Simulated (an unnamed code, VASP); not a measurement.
## ZrN: VASP beside the unnamed code

Contents of INCAR:

```
SYSTEM = ZrN
PREC = Accurate ; ENCUT = 520
EDIFF = 1E-6 ; ISMEAR = 1
SIGMA = 0.1 ; LREAL = .False.
LASPH = .True. ; NELM = 100
ALGO = Normal ; ISIF = 2
LWAVE = .False. ; LCHARG = .False.
LDIPOL = .True. ; IDIPOL = 3
DIPOL = 0.5 0.5 0.500 ; GGA = PE
IBRION = 2 ; NSW = 80
EDIFFG = -0.01
```

The input KPOINTS:

```
regular mesh
0
Gamma
  12 12 1
  0 0 0
```

Contents of POSCAR:

```
ZrN
1.0
    3.2492474845      0.0000000000      0.0000000000
    0.0000000000      3.2492474845      0.0000000000
    0.0000000000      0.0000000000     16.2975649459
Zr N
2 2
Direct
    0.0000000000      0.0000000000      0.4295120175
    0.5000000000      0.5000000000      0.5704879825
    0.5000000000      0.5000000000      0.4295120175
    0.0000000000      0.0000000000      0.5704879825
```

Input for the unnamed code:

```yaml
crystal:
  lattice:
    - [3.2492474845, 0.0, 0.0]
    - [0.0, 3.2492474845, 0.0]
    - [0.0, 0.0, 16.2975649459]
  atoms:
    - { symbol: Zr, position: [0.0, 0.0, 0.4295120175] }
    - { symbol: "N", position: [0.5, 0.5, 0.4295120175] }
    - { symbol: Zr, position: [0.5, 0.5, 0.5704879825] }
    - { symbol: "N", position: [0.0, 0.0, 0.5704879825] }
basis:
  ecutwfc: 420
kpoints:
  mp_grid: { grid: [12, 12, 1] }
hamiltonian:
  xc: pbe
  pseudopotentials: { kind: paw, paw: { folder: soft_1 } }
scf:
  occupations: { method: methfessel_paxton, width: 0.1 }
  n_extra_bands: 7
  max_iter: 160
output:
  forces: true
  eigenvalues: true
  write_density: true
  write_potential: true
  elf: true
  volumetric_format: npy
relax:
  adjacent_minimum: "off"
  f_tol: 0.01
  max_steps: 60
efield:
  axis: 3
  dipole_correction: true
```

Alike in both runs: task relaxation of the atoms; functional PBE; k mesh 12 × 12 × 1; occupations methfessel-paxton of order 1, width 0.1 eV; no spin polarisation.

```csv
,VASP,unnamed code
version,VASP 6.6.1,unnamed code
potentials or method,"VASP PAW PBE potentials, release 64 (Zr_sv, N)","scalar-relativistic, plane waves, PAW"
plane-wave cutoff (eV),520,420
valence electrons in the cell,34,34
```

VASP gave:

```
gap on the k mesh at the Fermi level, each at its own relaxed structure (eV) : none
energy change over the relaxation (meV/atom)                                 : -27
```

Question: Which values does the unnamed code return?

Answer: gap on the k mesh at the Fermi level, each at its own relaxed structure (eV): none; energy change over the relaxation (meV/atom): -28.

A gap of «none» marks a metal or a gap that the smearing closes. The unnamed code warned: «vacuum_below_fermi».

Run times:

- unnamed code: 14 s of wall time on 4 threads of an Intel Xeon 6975P-C (Granite Rapids), started by `dft run input.yaml --threads 4 --pin off --max-ram 10240MiB --backend cpu --events-out ev --progress --plain --runs-dir out`.

Each time is that of a single run on a shared host, so it is rough. The unnamed code's time covers its whole relaxation, of 6 steps. The unnamed code was a development build.
